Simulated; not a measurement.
# Rb2S: reading a single point

```
S Rb
1.0
     6.20111    0.00000    0.00000
     0.00000    6.20111    0.00000
     0.00000    0.00000    6.20111
S Rb
2 4
Direct
  0.00000 0.00000 0.00000
  0.50000 0.50000 0.50000
  0.25000 0.25000 0.25000
  0.25000 0.75000 0.75000
  0.75000 0.75000 0.25000
  0.75000 0.25000 0.75000
```

Level: r2SCAN, no spin polarisation; 500 eV; 4×4×4 Γ-centred mesh; fermi-dirac occupations (width 0.0983 eV); the program, fixed geometry.

Formation energy: -0.31 eV an atom against the elements' usual phases (free molecules for gases, crystals otherwise, with no correction for O₂ or N₂), so it is bound against them; other compounds may still compete. Relaxing would lower it.
Electronic structure: The gap is 0.54 eV, direct at the points sampled.
Band edges: Within 0.7 eV of the edges, the states project mainly on S p (87 %) below the gap and on Rb s (73 %) above it.
Stress: The pressure is 11.0 GPa (compression positive), so with the atoms held at these fractions the cell would first expand.
Forces: The forces vanish by the symmetry of the sites.

Origin: a known structure type with other elements, at an estimated volume, so it need not be a known compound.

Cost: the run behind this (6 atoms in its input) needed 51 s (wall time) on one thread (processor not recorded). The program was a development build.
